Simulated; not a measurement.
What a change of settings does: ZnPt

First run: DFT, PBE, all-electron PAW with datasets made for the crystal, scalar-relativistic.

Command: `dft run input.yaml --threads 1 --pin off --max-ram 2048MiB --backend cpu --events-out ev --progress --plain --runs-dir out` It took 16 s on 1 thread of Intel(R) Xeon(R) 6975P-C (Granite Rapids) (shared host), peak memory 0.78 GiB.

```yaml
crystal:
  lattice:
    - [2.8771146096, 0.0, 0.0]
    - [0.0, 2.8771146096, 0.0]
    - [0.0, 0.0, 3.5259684137]
  atoms:
    - { symbol: Zn, position: [0.5, 0.5, 0.5] }
    - { symbol: Pt, position: [0.0, 0.0, 0.0] }
kpoints:
  mp_grid: { grid: [14, 14, 12] }
scf:
  occupations: { method: fermi_dirac, width: 0.05 }
hamiltonian:
  xc: pbe
  pseudopotentials: { kind: all_electron, datasets: crystal }
output:
  forces: true
  stress: true
  eigenvalues: true
  efg: { contact_densities: true }
```

The cell comes from a relaxation on PAW files under the same functional, begun from a database entry that needn't be the ground state.

It converges in 10 SCF iterations at a pressure of 0.02 GPa.

A second input differs as follows:

```diff
 kpoints:
-  mp_grid: { grid: [14, 14, 12] }
+  mp_grid: { grid: [1, 1, 1] }
 scf:
   occupations: { method: fermi_dirac, width: 0.05 }
+  max_iter: 60
 hamiltonian:
```

**Question.** What is wrong with it, and what does the program do?

**Answer.** The change was made to test one k-point for a small cell. The run converges in 12 SCF iterations at a pressure of 22.7 GPa, free energy -0.98 eV/atom against the first run's. Compare each number with the sound run's before taking it for a property of the system. The log ends:
```
       -0.000000       0.000000       7.400116
  P = ⅓ Tr σ = 22.7161 GPa (227.161 kbar)
  It holds what live shells' own plane waves past their cutoff add
--- PAW observables at the nuclei: V_zz in 10²¹ V/m², potentials from the cell's mean, atoms counted from 1 ---
  atom   1  Zn V_zz =    -6.140641   η = 0.0000   by run symmetry: allowed
            electrostatic potential = -3954.058472 V   contact ρ = 166684.782479 e/Å³
  atom   2  Pt V_zz =   +57.277810   η = 0.0000   by run symmetry: allowed
            electrostatic potential = -16126.641161 V   contact ρ = 12077427.476992 e/Å³
--- Band table (eV) ---
  k-point 0: bands = ["11.6390", "13.4058", "13.6017", "14.1437", "14.1437", "14.2388", "19.5359", "19.8577", "22.9057", "22.9057", "24.1186", "24.4690", "30.0309"]
```
